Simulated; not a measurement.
CdS under strain — 33S NMR of the central transition

Cell: a structure deposited in the COD, relaxed with PBE at fixed cell and then changed (z compressed by 2 %, ions relaxed).

```xyz
4
Lattice="4.1500 0.0000 0.0000 -2.0750 3.5940 0.0000 0.0000 0.0000 6.6023" Properties=species:S:1:pos:R:3 pbc="T T T"
Cd    0.0000    2.3960   -0.0234
Cd    2.0750    1.1980    3.2777
S     0.0000    2.3960    2.4993
S     2.0750    1.1980    5.8004
```

Atoms are numbered from 1 in the order listed; like atoms form one site, named after its first atom.

Computed with an electronic-structure code: DFT, PBE, plane waves and PAW, scalar-relativistic, 420 eV cutoff, Γ-centred 12×12×7 k-points, Fermi–Dirac smearing 0.02 eV.

33S has I = 3/2 and Q = -69.40 mb (Pyykkö 2018); at 21.1 T its Larmor frequency is ν₀ = 69.0 MHz. Only the quadrupole interaction is simulated: positions count from each site's isotropic chemical shift, and J coupling is left out, as are shift anisotropy and dipolar coupling, which fast spinning averages.

Simulated pattern of one S site (fast magic-angle spinning, Gaussian broadening 0.07 kHz):

```json
{"offset (kHz)": "-1.409", "height": "0"}
{"offset (kHz)": "-1.376", "height": "1"}
{"offset (kHz)": "-1.343", "height": "3"}
{"offset (kHz)": "-1.310", "height": "5"}
{"offset (kHz)": "-1.276", "height": "5"}
{"offset (kHz)": "-1.243", "height": "5"}
{"offset (kHz)": "-1.210", "height": "6"}
{"offset (kHz)": "-1.177", "height": "6"}
{"offset (kHz)": "-1.144", "height": "6"}
{"offset (kHz)": "-1.111", "height": "6"}
{"offset (kHz)": "-1.078", "height": "6"}
{"offset (kHz)": "-1.045", "height": "6"}
{"offset (kHz)": "-1.012", "height": "6"}
{"offset (kHz)": "-0.979", "height": "7"}
{"offset (kHz)": "-0.946", "height": "7"}
{"offset (kHz)": "-0.912", "height": "10"}
{"offset (kHz)": "-0.879", "height": "28"}
{"offset (kHz)": "-0.846", "height": "65"}
{"offset (kHz)": "-0.813", "height": "78"}
{"offset (kHz)": "-0.780", "height": "63"}
{"offset (kHz)": "-0.747", "height": "52"}
{"offset (kHz)": "-0.714", "height": "46"}
{"offset (kHz)": "-0.681", "height": "43"}
{"offset (kHz)": "-0.648", "height": "41"}
{"offset (kHz)": "-0.615", "height": "40"}
{"offset (kHz)": "-0.582", "height": "39"}
{"offset (kHz)": "-0.548", "height": "39"}
{"offset (kHz)": "-0.515", "height": "39"}
{"offset (kHz)": "-0.482", "height": "40"}
{"offset (kHz)": "-0.449", "height": "41"}
{"offset (kHz)": "-0.416", "height": "43"}
{"offset (kHz)": "-0.383", "height": "45"}
{"offset (kHz)": "-0.350", "height": "49"}
{"offset (kHz)": "-0.317", "height": "54"}
{"offset (kHz)": "-0.284", "height": "64"}
{"offset (kHz)": "-0.251", "height": "83"}
{"offset (kHz)": "-0.218", "height": "100"}
{"offset (kHz)": "-0.184", "height": "72"}
{"offset (kHz)": "-0.151", "height": "22"}
{"offset (kHz)": "-0.118", "height": "2"}
```

**Question.** Which |C_Q| and η does the pattern imply?

**Answer.** The pattern spans 1.16 kHz before broadening and its centre of gravity is at -0.540 kHz, which fixes P_Q; the places of the horns and steps fix η. That gives P_Q = 1.22 MHz, |C_Q| = 1.22 MHz and η = 0.00. The sign of C_Q can't be read from the pattern.

An axis of threefold or higher order runs through S, so V_zz lies along it and η is zero.

Without spin–orbit coupling (the program notes it for Cd) the gradients can shift by some per cent, and by up to a factor of two, as the program warns.

The run behind this (4 atoms in its input) took 23 s on one thread of AMD EPYC 9R14 (Zen 4), with a peak memory of 0.58 GiB. Command: `dft run input.yaml --threads 1 --pin off --max-ram 3072MiB --backend cpu --events-out ev --progress --plain --runs-dir out`. The host was shared, and the program was a development build.
